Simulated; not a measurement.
The calculation used DFT PBE, scalar-relativistic, plane waves, PAW. All cells share a 420 eV cutoff and Γ-centred k meshes spaced at most about 0.3 Å⁻¹ (about 0.25 or finer for metals, 2π included). No spin polarisation.

These are static total energies at zero pressure.

Question: Order these relaxed structures of Nb3C2 by energy, lowest first, with the energy over the lowest of them.
1.

```xyz
5
Lattice="3.1664 0.0000 0.0000 -1.5832 2.7422 0.0000 0.0000 0.0000 7.5568" Properties=species:S:1:pos:R:3 pbc="T T T"
Nb    0.0000    0.0000    0.0000
Nb    0.0000    1.8281    5.0815
Nb    1.5832    0.9141    2.4753
C     0.0000    1.8281    1.3345
C     1.5832    0.9141    6.2224
```

2.

```xyz
10
Lattice="3.5101 0.0000 0.0000 -1.7550 3.0398 0.0000 0.0000 0.0000 13.1647" Properties=species:S:1:pos:R:3 pbc="T T T"
Nb    0.0000    2.0265    1.0458
Nb    1.7550    1.0133    7.6281
Nb    1.7550    1.0133   12.1189
Nb    0.0000    2.0265    5.5365
Nb    0.0000    0.0000    3.2912
Nb    0.0000    0.0000    9.8735
C     0.0000    0.0000    0.0000
C     0.0000    0.0000    6.5823
C     0.0000    2.0265    3.2912
C     1.7550    1.0133    9.8735
```

Answer: 1 (0 meV/atom), 2 (327 meV/atom). Forms: cell 1 P-3m1; cell 2 P6_3/mmc. Counting C atoms around Nb (those within 1.25 times the shortest such distance or 1.15 times the sum of covalent radii, 1.27 where that leaves under three; a slash parts the counts of unlike sites): cell 1 has Nb 3/6; cell 2 has Nb 3/4. Both come from invented guesses.

Cells relaxed within their symmetry can be saddle points. Some structure types and database cells were kept out of the candidates from the start, so a known form may be missing.
